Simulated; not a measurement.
# Os, fcc: geometry optimisation

Level of theory: DFT, LDA (PW92), plane waves (420 eV) with PAW, scalar-relativistic. The PAW files were generated under PBE, with cores re-solved for the functional.

k-point mesh 14×14×14, Fermi-Dirac smearing 0.1 eV, no spin polarisation. Cell and atoms relax.

Starting structure:

```yaml
crystal:
  lattice:
    - [0.00000, 1.91254, 1.91254]
    - [1.91254, 0.00000, 1.91254]
    - [1.91254, 1.91254, 0.00000]
  atoms:
    - { symbol: Os, position: [0.00000, 0.00000, 0.00000] }
```

Q: What cell does the relaxation end in?

A: Fm-3m with a = 3.804 Å; 13.76 Å³ per atom against 13.99 at the start (-1.7 %).

Q: How much energy does the relaxation gain?

A: 5.2 meV per atom.

The run behind this took 2.5 s on 2 threads of Arm Neoverse V1. The host was shared, so the time is rough. The program was a development build.
